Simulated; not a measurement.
The elements of this relaxed trial crystal are hidden behind letters.

```
lattice vectors (Å)
  -3.6159    3.6159    3.6159
   3.6159   -3.6159    3.6159
   3.6159    3.6159   -3.6159
fractional positions
X 0.0000 0.5000 0.5000
X 0.5000 0.0000 0.5000
X 0.5000 0.5000 0.0000
X 0.4430 0.4430 0.4430
X 0.0000 0.0000 0.5570
X 0.0000 0.5570 0.0000
X 0.5570 0.0000 0.0000
Z 0.0000 0.0000 0.0000
```

Level of theory: DFT PBE, scalar-relativistic, plane waves, PAW. Cutoff 420 eV, Γ-centred 6×6×6 mesh (8-atom cell), Gaussian smearing of 0.10 eV, no spin polarisation.

| Quantity | Value |
| --- | --- |
| Space group | I-43m (No. 217) |
| Conventional cell | a = 7.232 Å |
| Volume per atom | 23.64 Å³ |
| Density | 7.19 g/cm³ |
| Energy over the elements | +0.08 eV/atom |
| Gap on the 6×6×6 mesh of the 8-atom cell | 0 eV (a metal) |

Energies are uncorrected and count from the elements' standard states at the same level.

Task: X is a d-block element of period 5 and Z is a p-block element of period 3. Which elements are they?

Result: X = Cd, Z = S, so the formula is Cd7S. Density times volume gives a mean mass of 7.19 × 23.64/1.6605 = 102.4 u per atom, and this set has 102.4 u. Cd on a site of symmetry -42m is surrounded by 4 Cd at 3.03 Å, 4 Cd at 3.27 Å, 2 S at 3.62 Å and 4 Cd at 3.62 Å; around Cd on a site of symmetry 3m lie 1 S at 2.77 Å, 3 Cd at 3.03 Å, 3 Cd at 3.27 Å and 1 S at 3.49 Å; S has 4 Cd at 2.77 Å and 10 Cd at 3.49–3.62 Å. Other sets within the hints have nearly the same mass, so mass alone doesn't settle it; this one was computed.

A structure relaxed within its symmetry needn't be a true minimum. Another cell of the same search, in P-3m1, lies 133 meV/atom lower, so this cell isn't the stable form at this level.

Run times: 3 of the runs behind this (PBE cell relaxation; inputs of 8 atoms) took 95 s to 14 min of wall time each, on one thread of AMD EPYC (Zen 3). Launch command: `dft run input.yaml --threads 1 --pin off --max-ram 2560MiB --backend cpu --events-out ev --progress --plain --runs-dir out`. The hosts were shared, so the times are rough. The program was a development build.
